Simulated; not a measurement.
# AgF: a single-point run

The task is a single-point run on AgF. The structure is shown as the input types it. The cell is built on a prototype (zincblende) and needn't be the phase found in nature.

Computed with an electronic-structure code (density functional or hybrid calculation with the settings of its input, plane waves (as first typed), unless a step's input says otherwise).

## 1. The starting structure

Symmetry: F-43m, No. 216, cubic system. The conventional cell has a = 5.348 Å, b = 5.348 Å, c = 5.348 Å, α = 90.00°, β = 90.00°, γ = 90.00°. Ag (site symmetry -43m) has 4 F at 2.32 Å as nearest neighbours. F (site symmetry -43m) is surrounded by 4 Ag at 2.32 Å.

As a file:

```
CELL_PARAMETERS angstrom
0.00000 2.67418 2.67418
2.67418 0.00000 2.67418
2.67418 2.67418 0.00000
ATOMIC_POSITIONS crystal
Ag 0.00000 0.00000 0.00000
F 0.25000 0.25000 0.25000
```

## 2. The run

File input.yaml:

```yaml
crystal:
  lattice:
    - [0.0, 2.6741814776, 2.6741814776]
    - [2.6741814776, 0.0, 2.6741814776]
    - [2.6741814776, 2.6741814776, 0.0]
  atoms:
    - { symbol: Ag, position: [0.0, 0.0, 0.0] }
    - { symbol: F, position: [0.25, 0.25, 0.25] }
kpoints:
  mp_grid: { grid: [6, 6, 6] }
hamiltonian:
  xc: pbesol
scf:
  occupations: { method: fermi_dirac, width: 0.02 }
  n_extra_bands: 4
  convergence: { dr2_threshold: 1.0 }
  max_iter: 63
output:
  forces: true
  stress: true
  eigenvalues: true
```

Command:

```sh
> dft run input.yaml --threads 4 --pin off --max-ram 3686MiB --backend cpu --events-out ev --progress --plain --runs-dir out
```

What happens when this is run?

The run converged and reported no error, with warnings (force scf threshold loose, stress scf threshold loose). Its log warns: «scf.convergence.dr2_threshold = 1e0 eV is looser than this run's default, which is 1e-7 eV or tighter. The error in the forces grows as the threshold's square root ...»

The threshold asked is loose, but the program put off the close and ended at dr2 = 3.4e-9, so little accuracy was lost here.

The test: delete scf.convergence.dr2_threshold (the default then holds).

Run times: of two timed runs behind this (inputs of 2 atoms), the shorter took 0.4 s of wall time and the longer 0.47 s, on 4 threads of Intel Xeon 6975P-C (Granite Rapids). Among them: PBEsol single point, 0.47 s. The hosts were shared with other jobs. The program was a development build.
